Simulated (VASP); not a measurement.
# SnSe₂: NMR shieldings and orbital susceptibility

SnSe₂, P-3m1 (no. 164), 3 atoms in the cell. PBE, GIPAW shieldings; PAW potentials Sn_d, Se (PBE set).

## Input

INCAR:
```
GGA = PE
PREC = Accurate
ENCUT = 400
EDIFF = 1E-8
LREAL = False
LASPH = True
ALGO = Normal
NELM = 120
LWAVE = False
LCHARG = False
LCHIMAG = True
LNMR_SYM_RED = True
NLSPLINE = True
ISMEAR = 0
SIGMA = 0.01
KPAR = 2
```

KPOINTS:
```
Automatic mesh
0
Gamma
  8 8 5
  0 0 0
```

POSCAR:
```
SnSe2
1.0
    3.8110000000      0.0000000000      0.0000000000
   -1.9055000000      3.3004228138      0.0000000000
    0.0000000000      0.0000000000      6.1360000000
Sn Se
1 2
Direct
    0.0000000000      0.0000000000      0.0000000000
    0.6666666667      0.3333333333      0.7510000000
    0.3333333333      0.6666666667      0.2490000000
```

Commands:
```
cat potpaw_PBE.64/Sn_d/POTCAR potpaw_PBE.64/Se/POTCAR > POTCAR
mpirun -np 2 vasp_std > vasp.out
```

## Result

- Orbital susceptibility (1e-6 cm³ per mole of cells): -95.6

Absolute shieldings:

| Atoms | Isotropic (ppm) | Span (ppm) |
|---|---|---|
| Sn1 | 3162.7 | 207.7 |
| Se1, Se2 | -306.4 | 667.3 |

Two forms of the response, pGv and vGv, give -95.6 and -82.0 x 10^-6 cm³/mol for the orbital susceptibility of the cell.

The shieldings include the G = 0 term, which follows from the susceptibility (pGv form unless LVGVAPPL = T).

Limits: The pGv and vGv forms of the susceptibility differ by more than 5 %, and the shieldings take over part of that uncertainty through the G = 0 term; the response is non-relativistic, which costs accuracy next to heavy atoms.

VASP 6.6.1 took 1087 s on 2 cores (AMD EPYC 7R43 (Zen 3)), a shared host.
